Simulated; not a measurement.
The elements of this relaxed trial crystal are hidden behind letters.

```
lattice vectors (Å)
   3.1487    0.0000    0.0000
  -1.5743    2.7268    0.0000
   0.0000    0.0000   12.8065
fractional positions
X 0.3333 0.6667 0.0963
X 0.6667 0.3333 0.9037
X 0.0000 0.0000 0.5000
X 0.3333 0.6667 0.7017
X 0.6667 0.3333 0.2983
Z 0.0000 0.0000 0.0000
```

Computed with an electronic-structure code, DFT PBE, scalar-relativistic, plane waves, PAW. Settings of the last relaxation (6-atom cell): 420 eV, 12×12×4 k points, Gaussian smearing of 0.10 eV, no spin polarisation.

```
Space group                                : P-3m1 (No. 164)
Conventional cell                          : a = 3.149 Å, c = 12.807 Å
Volume per atom                            : 18.33 Å³
Density                                    : 2.08 g/cm³
Formation energy                           : −0.76 eV/atom
Gap on the 12×12×4 mesh of the 6-atom cell : 0 eV (a metal)
```

Energies are uncorrected and count from the elements' standard states at the same level.

Problem. X is an s-block element of period 3 and Z is a p-block element of period 2. Which elements are they?

Solution. X = Mg, Z = O, so the formula is Mg5O. Density times volume gives a mean mass of 2.08 × 18.33/1.6605 = 23.0 u per atom, and this set has 22.9 u. Among the elements that the hints allow, noble gases aside, only these give it. Around Mg on a site of symmetry 3m lie 3 O at 2.20 Å and 12 Mg at 3.06–3.16 Å; around Mg on a site of symmetry -3m lie 12 Mg at 3.15–3.16 Å; O has 6 Mg at 2.20 Å; 1 more site not described.

Symmetry constrained the relaxation, so the result can be a saddle point. Another cell of the same search, in P-3m1, lies 48 meV/atom lower, so this cell isn't the stable form at this level.

Wall times, where recorded: PBE single point (2 runs, 6 atoms), 5.3 s each; PBE cell relaxation (3 runs, 6 to 12 atoms), 8 to 58 s each. They ran on one thread of Intel Xeon 6975P-C (Granite Rapids). Launch command: `dft run input.yaml --threads 1 --pin off --max-ram 2560MiB --backend cpu --events-out ev --progress --plain --runs-dir out`. The times give a sense of scale, and aren't a controlled comparison. The hosts were shared with other jobs. The program was a development build.
